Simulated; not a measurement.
**4 guesses for CaHf and where they end**

Method: DFT PBE, scalar-relativistic, plane waves, PAW. All cells share a 420 eV cutoff and Γ-centred k meshes spaced at most about 0.3 Å⁻¹ (about 0.25 or finer for metals, 2π included). No spin polarisation in the final relaxations.

Each guess was relaxed in cell and atoms at zero pressure, within the symmetry of its start. All energies are static (0 K, no zero-point motion). Coordination counts all near atoms (those within 1.25 times the shortest distance at each site; a plus sign parts nearer from farther groups).

```json
{"guess": "1", "made from": "PrY type", "start group": "P-6m2", "V start (Å³/atom)": "28.9", "end group": "P-6m2", "V end (Å³/atom)": "27.5", "coordination at the end": "Ca 12, Hf 12", "gap on mesh (eV)": "0", "E over the lowest end (meV/atom)": "0"}
{"guess": "2", "made from": "NaTl type", "start group": "Fd-3m", "V start (Å³/atom)": "21.7", "end group": "Fd-3m (NaTl (B32))", "V end (Å³/atom)": "27.9", "coordination at the end": "Ca 8+6, Hf 8+6", "gap on mesh (eV)": "0", "E over the lowest end (meV/atom)": "139"}
{"guess": "3", "made from": "LaCd type", "start group": "Pm-3m", "V start (Å³/atom)": "23.6", "end group": "?", "V end (Å³/atom)": "?", "coordination at the end": "?", "gap on mesh (eV)": "?", "E over the lowest end (meV/atom)": "?"}
{"guess": "4", "made from": "NiSb type", "start group": "P6_3/mmc", "V start (Å³/atom)": "18.8", "end group": "P6_3/mmc", "V end (Å³/atom)": "36.3", "coordination at the end": "Ca 6+6, Hf 2", "gap on mesh (eV)": "0", "E over the lowest end (meV/atom)": "497"}
```

Guess 3 as it starts:

```cif
data_structure
_symmetry_space_group_name_H-M 'Pm-3m'
_symmetry_Int_Tables_number 221
_cell_length_a 3.6133
_cell_length_b 3.6133
_cell_length_c 3.6133
_cell_angle_alpha 90.000
_cell_angle_beta 90.000
_cell_angle_gamma 90.000
_cell_volume 47.17
loop_
_atom_site_label
_atom_site_type_symbol
_atom_site_symmetry_multiplicity
_atom_site_Wyckoff_symbol
_atom_site_fract_x
_atom_site_fract_y
_atom_site_fract_z
_atom_site_occupancy
Ca1 Ca 1 b 0.50000 0.50000 0.50000 1
Hf1 Hf 1 a 0.00000 0.00000 0.00000 1
```

**Question.** Fill in the missing row: what does this guess relax into, and where does it rank?

**Answer.** It ends in the caesium chloride type, space group Pm-3m (No. 221), with a = 3.835 Å, 28.2 Å³/atom and no gap. It lies 277 meV/atom over the lowest end, above guess 2 and below guess 4. Counting all near atoms, this end has Ca 8+6, Hf 8+6 and the lowest (guess 1) has Ca 12, Hf 12.

```yaml
crystal:
  lattice:
    - [3.83492, 0.00000, 0.00000]
    - [0.00000, 3.83492, 0.00000]
    - [0.00000, 0.00000, 3.83492]
  atoms:
    - { symbol: Ca, position: [0.50000, 0.50000, 0.50000] }
    - { symbol: Hf, position: [0.00000, 0.00000, 0.00000] }
```

Energies over the elements count from the elements' standard structures at the same level, with no fitted energy shifts.

**Question.** Is the lowest end bound against the elements?

**Answer.** No: its formation energy is +0.47 eV/atom. A positive value: parting into the elements would lower its energy.

Spin–orbit coupling, which can matter for Hf, is left out. A magnetic state wasn't ruled out in cells without spin, among them P-6m2, Fd-3m, P6_3/mmc. Cells relaxed within their symmetry can be saddle points. A lower structure may well exist outside this small set. Some structure types and database cells were kept out of the candidates from the start, so a known form may be missing.

Cost: 4 of the runs behind this (PBE cell relaxation; inputs of 2 to 4 atoms) took 30 s to 4.4 min of wall time each, on one thread of Arm Neoverse V1. Launch command: `dft run input.yaml --threads 1 --pin off --max-ram 2560MiB --backend cpu --events-out ev --progress --plain --runs-dir out`. The hosts were shared, and the program was a development build.
